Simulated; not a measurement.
## Phonon spectrum of ZnBr2

Method: DFT PBE, scalar-relativistic, plane waves, PAW. Cutoff 420 eV, 4×6×4 k-points (Γ-centred), fixed occupations. No spin polarisation. Phonons by linear response, acoustic sum rule imposed.

The cell, relaxed at this level:
```
CELL_PARAMETERS angstrom
6.47507 0.00000 0.00000
0.00000 3.87376 0.00000
0.00000 0.00000 7.43315
ATOMIC_POSITIONS crystal
Zn 0.00000 0.00000 0.00000
Zn 0.50000 0.00000 0.00000
Br 0.75000 0.00000 0.24694
Br 0.75000 0.50000 0.82923
Br 0.25000 0.50000 0.17077
Br 0.25000 0.00000 0.75306
```

It was reached by relaxing an invented guess, and it needn't be the stable form of this composition. The q mesh is coarse, so values between its points are rough. No dispersion correction is applied, so modes and constants that involve weak contacts between layers, chains or molecules come out too soft.

Force constants from linear response on a 1×2×1 q mesh.

Question: Is the structure dynamically stable on the q mesh?

Answer: No: at q = (0.000, 0.000, 0.000) a mode is imaginary, 86i cm⁻¹.

Question: Give the frequencies (cm⁻¹) at the zone-boundary points of high symmetry (interpolated where a point lies off the q mesh).

Answer:
```csv
point,q,frequencies
X,0.500 0.000 0.000,77i 77i 22i 22i 32 32 76 76 84 84 96 96 133 133 158 158 249 249
S,0.500 0.500 0.000,34i 34i 28 28 61 61 72 72 96 96 102 102 117 117 151 151 235 235
Y,0.000 0.500 0.000,67i 45i 30i 58 62 65 70 72 95 105 112 115 115 123 131 161 206 255
Z,0.000 0.000 0.500,86i 79i 68i ≈0 ≈0 ≈0 30 42 63 91 94 96 114 144 163 173 207 271
U,0.500 0.000 0.500,77i 77i 25i 25i 32 32 76 76 84 84 99 99 132 132 157 157 246 246
R,0.500 0.500 0.500,34i 34i 28 28 60 60 72 72 95 95 102 102 117 117 152 152 234 234
T,0.000 0.500 0.500,67i 45i 30i 58 62 65 70 72 94 102 112 116 117 122 130 162 206 255
```

Timing: the PBE phonon run behind this took 14 min on one thread of Arm Neoverse V2, with a peak memory of 1.8 GiB. Launch command: `dft run input.yaml --threads 1 --pin off --max-ram 2560MiB --backend cpu --events-out ev --progress --plain --runs-dir out`. The host was shared, so the time is rough. The program was a development build.
